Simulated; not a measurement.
**Which starts lead to the lowest MgCd₃Se₃ cell?**

These are results of DFT PBE, scalar-relativistic, plane waves, PAW, not measurements. Each cell gets a short relaxation within its symmetry: 420 eV, a coarse mesh through Γ, smearing of 0.2 eV, at most 16 steps to 0.08 eV/Å and 0.8 GPa. No spin polarisation. Energies are free energies per atom, good to about 0.1 eV/atom between metallic cells, end volumes are rough, and groups of ends are read at 0.1 Å.

The candidates are structure types from databases with the species swapped, cells proposed by chemical analogy and random cells on Wyckoff sites, with guessed sizes.

```csv
#,made from,sites,V start (Å³/atom)
1,random sites (P-6m2),"Mg 1b; Cd 1c, 2g; Se 2i, 1a",26.6
2,random sites (P6/mmm),Mg 1b; Cd 3f; Se 3g,24.1
3,Tl3SbS3 cell (R3m),Mg 3a; Cd 9b; Se 9b,25.5
4,random sites (R-3m),Mg 3a; Cd 9e; Se 9d,27.6
5,random sites (P-6m2),"Mg 1f; Cd 3j; Se 1c, 1e, 1b",29.2
6,random sites (R-3m),"Mg 3a; Cd 9d; Se 6c, 3b",27.7
7,Ca3BN3 cell (P4/mmm),"Mg 1b; Cd 2h, 1a; Se 2g, 1c",23.2
8,Ca3AsBr3 cell (Pm-3m),Mg 1a; Cd 3d; Se 3c,26.0
9,proposed by analogy (Pmm2),"Mg 1d; Cd 1a, 1a, 1d; Se 1b, 1c, 1c",26.5
10,random sites (R-3m),"Mg 3a; Cd 6c, 3b; Se 9e",23.8
11,proposed by analogy (P4/mmm),"Mg 1d; Cd 2g, 1c; Se 2h, 1b",23.7
12,random sites (Cmm2),"Mg 2a; Cd 4c, 2a; Se 4e, 2a",28.4
13,proposed by analogy (P3m1),"Mg 1a; Cd 1a, 1b, 1a; Se 1c, 1c, 1b",24.5
14,random sites (P4mm),"Mg 1a; Cd 1a, 2c; Se 1a, 2c",26.7
15,random sites (R-3m),"Mg 3a; Cd 9e; Se 6c, 3b",28.9
16,random sites (P6/mmm),Mg 1b; Cd 3g; Se 3f,26.7
17,random sites (P-6m2),"Mg 1b; Cd 1a, 1e, 1d; Se 3j",26.9
18,random sites (C2/m),"Mg 2c; Cd 4f, 2d; Se 2a, 4i",24.7
19,random sites (P6/mmm),"Mg 1b; Cd 3g; Se 2e, 1a",28.1
20,random sites (Immm),"Mg 2d; Cd 4h, 2a; Se 4i, 2c",24.6
21,random sites (P-6m2),"Mg 1b; Cd 2h, 1d; Se 2i, 1f",28.2
22,random sites (P6/mmm),"Mg 1b; Cd 2e, 1a; Se 3f",29.7
23,random sites (P-62m),Mg 1a; Cd 3g; Se 3g,29.6
24,random sites (P-62m),"Mg 1a; Cd 2c, 1b; Se 3f",27.7
25,random sites (P-62m),Mg 1b; Cd 3g; Se 3f,29.2
26,random sites (P-6m2),"Mg 1b; Cd 1a, 2i; Se 3j",29.1
27,random sites (P-6m2),"Mg 1a; Cd 3j; Se 1f, 2i",28.6
28,NbZn3Ga3 cell (R-3m),Mg 3a; Cd 9d; Se 9e,25.2
29,LiCu3O3 cell (Pm-3m),Mg 1b; Cd 3d; Se 3c,21.6
30,random sites (Amm2),"Mg 2a; Cd 4e, 2b; Se 4d, 2b",26.5
31,proposed by analogy (Pm-3m),Mg 1a; Cd 3c; Se 3d,23.8
32,Ce3GaBr3 cell (Pm-3m),Mg 1b; Cd 3c; Se 3d,25.2
33,random sites (P6/mmm),"Mg 1a; Cd 3g; Se 2d, 1b",25.4
34,random sites (P6/mmm),"Mg 1a; Cd 3f; Se 2e, 1b",27.0
```

Q: Which candidates end lowest after the short relaxation, and how do the others rank?

A: The lowest end has space group P3m1 (No. 156) and 27.2 Å³/atom; only candidate 13 reaches it. The lowest start before relaxing, candidate 9, ends close behind. 2 other ends lie within 0.1 eV/atom of it, so the top isn't resolved yet.

```
 #  E start (eV/atom)  E end (eV/atom)  end group  V end (Å³/atom)       finished  same end as
13               0.22             0.00       P3m1             27.2            yes            -
 3               0.44             0.05        R3m             25.9            yes            -
 9               0.11             0.05       Pmm2             28.3            yes            -
11               0.20             0.13     P4/mmm             28.3            yes            -
29               0.27             0.16      Pm-3m             25.3            yes            -
31               0.18             0.16      Pm-3m             25.5            yes           29
24               2.84             0.20      P-62m             45.4            yes            -
30               2.54             0.21       Amm2             24.4  stopped early            -
 7               3.10             0.28     P4/mmm             25.6            yes            -
 1               4.52             0.32      P-6m2             28.9            yes            -
23               3.26             0.42      P-62m             36.4            yes            -
15               1.03             0.42       R-3m             25.9  stopped early            -
25               1.11             0.43      P-62m             24.4            yes            -
18               0.99             0.43       C2/m             25.7  stopped early            -
12               4.35             0.48       Cmm2             35.3  stopped early            -
 6               0.64             0.49       R-3m             23.8            yes            -
28               0.53             0.51       R-3m             23.3            yes            -
33               5.15             0.56     P6/mmm             48.8            yes            -
 4               0.99             0.61       R-3m             25.2            yes            -
10               0.89             0.62       R-3m             24.6            yes            -
 2               0.92             0.63     P6/mmm             26.4            yes            -
21               0.88             0.63      P-6m2             32.5            yes            -
27               3.41             0.67      P-6m2             43.5            yes            -
32               0.70             0.69      Pm-3m             26.9            yes            -
 8               0.69             0.69      Pm-3m             26.0            yes           32
26               0.96             0.70      P-6m2             31.7            yes            -
 5               1.39             0.71      P-6m2             32.9            yes            -
20               6.38             0.74       Immm             32.8            yes            -
14               1.67             0.74       P4mm             35.4            yes            -
16               0.80             0.75     P6/mmm             25.6            yes            -
19               1.50             0.78     P6/mmm             42.0            yes            -
34               1.76             0.78     P6/mmm             41.7            yes           19
17               2.44             0.79      P-6m2             34.6            yes            -
22               2.31             1.02     P6/mmm             48.6            yes            -
```

Energies count from the lowest end; groups are read at 0.1 Å. Cells stopped early, at the step cap or the time limit, are upper bounds. Ends are matched loosely, so a merged end can be a slightly distorted copy, and ends listed apart can be strained forms of one structure.

The runs shown took about 51 CPU minutes on Intel(R) Xeon(R) Platinum 8259CL CPU @ 2.50GHz (Skylake/Cascade Lake), a shared host. Some types were kept out of the candidates beforehand, so the set may lack a known form.
